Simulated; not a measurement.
# WTe2: a single-point run

Wanted: a converged single-point run for WTe2, and a check of what comes out. The structure is shown as the input types it. The cell is built on a prototype (2H-MoS2 type) and needn't be the phase found in nature.

Method: density functional or hybrid calculation with the settings of its input, plane waves (as first typed).

## Step 1: The starting structure

It takes space group P6_3/mmc (No. 194, hexagonal). The conventional cell has a = 3.539 Å, b = 3.539 Å, c = 14.206 Å, α = 90.00°, β = 90.00°, γ = 120.00°. W (site symmetry -6m2) is surrounded by 6 Te at 2.72 Å. Around Te (site symmetry 3m) lie 3 W at 2.72 Å.

As a file:

```cif
data_structure
_symmetry_space_group_name_H-M 'P6_3/mmc'
_symmetry_Int_Tables_number 194
_cell_length_a 3.5393
_cell_length_b 3.5393
_cell_length_c 14.2055
_cell_angle_alpha 90.000
_cell_angle_beta 90.000
_cell_angle_gamma 120.000
_cell_volume 154.11
loop_
_atom_site_label
_atom_site_type_symbol
_atom_site_symmetry_multiplicity
_atom_site_Wyckoff_symbol
_atom_site_fract_x
_atom_site_fract_y
_atom_site_fract_z
_atom_site_occupancy
W1 W 2 c 0.33333 0.66667 0.25000 1
Te1 Te 4 f 0.66667 0.33333 0.37667 1
```

## Step 2: The calculation

input.yaml

```yaml
crystal:
  lattice:
    - [3.5393355524, 0.0, 0.0]
    - [-1.7696677762, 3.0651545009, 0.0]
    - [0.0, 0.0, 14.2055286971]
  atoms:
    - { symbol: W, position: [0.3333333333, 0.6666666667, 0.25] }
    - { symbol: W, position: [0.6666666667, 0.3333333333, 0.75] }
    - { symbol: Te, position: [0.6666666667, 0.3333333333, 0.376674115] }
    - { symbol: Te, position: [0.6666666667, 0.3333333333, 0.123325885] }
    - { symbol: Te, position: [0.3333333333, 0.6666666667, 0.876674115] }
    - { symbol: Te, position: [0.3333333333, 0.6666666667, 0.623325885] }
kpoints:
  mp_grid: { grid: [6, 6, 2] }
hamiltonian:
  xc: pbe
scf:
  occupations: { method: fixed }
  n_extra_bands: 5
  max_iter: 74
output:
  forces: true
  stress: true
  eigenvalues: true
basis:
  ecutwfc: 80
```

Started as:

```sh
> dft run input.yaml --threads 4 --pin off --max-ram 4608MiB --backend cpu --events-out ev --progress --plain --runs-dir out
```

**Question.** How will this run end, and is anything wrong with its input?

This run ends as converged, with warnings (band overlap at count, cutoff below recommended, metallic iterate). It gives a pressure of -107 GPa and a largest force of 10.3 eV/Å, which is large.

In the input, basis.ecutwfc is 80. The basis cutoff is far too low: the plane waves can't represent the orbitals near the cores. The potentials' recommended cutoff is 420 eV.

To check: delete basis.ecutwfc (the default then holds).

Of two timed runs behind this (inputs of 6 atoms), the shorter took 1.2 s of wall time and the longer 4 s, on 4 threads of Arm Neoverse N1. Of these: PBE single point, 4 s. The hosts were shared with other jobs. The program was a development build.
